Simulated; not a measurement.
All numbers below come from DFT PBE, scalar-relativistic, plane waves, PAW. Settings: cutoff 420 eV, Γ-centred meshes spaced at most about 0.3 Å⁻¹ (2π included), Gaussian smearing. No spin polarisation in the final relaxations.

All energies are static (0 K, no zero-point motion).

Two forms of CdAgF3 were relaxed alike.

1.

```
Cd Ag F
1.0
     3.09910    1.78927    2.66918
    -3.09910    1.78927    2.66918
     0.00000   -3.57854    2.66918
Cd Ag F
1 1 3
Direct
  0.99165 0.99165 0.99165
  0.40724 0.40724 0.40724
  0.02495 0.49679 0.02495
  0.49679 0.02495 0.02495
  0.02495 0.02495 0.49679
```

2.

```
Cd Ag F
1.0
     4.41835    0.00000    0.00000
    -0.13483    4.47045    0.00000
    -0.23261   -0.33855    4.46439
Cd Ag F
1 1 3
Direct
  0.99665 0.99469 0.99606
  0.67412 0.45116 0.44366
  0.48930 0.07297 0.07700
  0.93974 0.49323 0.93448
  0.95462 0.93352 0.49436
```

Question: Which is lower in energy, and by how much?

Answer: Cell 2 is lower, by 23 meV/atom. Cell 1 has space group R3m (No. 160), 17.8 Å³/atom and a gap of 1.57 eV on its mesh; cell 2 has space group P1 (No. 1), 17.6 Å³/atom and a gap of 1.32 eV. Counting F atoms around Ag and Cd (those within 1.25 times the shortest such distance or 1.15 times the sum of covalent radii, 1.27 where that leaves under three; the shortest distance is added where it exceeds 1.18 times the sum of covalent radii), cell 1 has Cd 6, Ag 3 from 2.5 Å and cell 2 has Cd 6, Ag 5. Both come from invented guesses.

Kohn–Sham gaps at this level usually fall short of measured ones. Cells relaxed within their symmetry can be saddle points. The P1 cell of CdAgF3 came from shaking the R3m one.

Cost: of two of the runs behind this (PBE cell relaxation; inputs of 5 atoms), the shorter took 1.8 min of wall time and the longer 2.9 min, on one thread of Arm Neoverse N1. Launch command: `dft run input.yaml --threads 1 --pin off --max-ram 2560MiB --backend cpu --events-out ev --progress --plain --runs-dir out`. The hosts were shared, and the program was a development build.
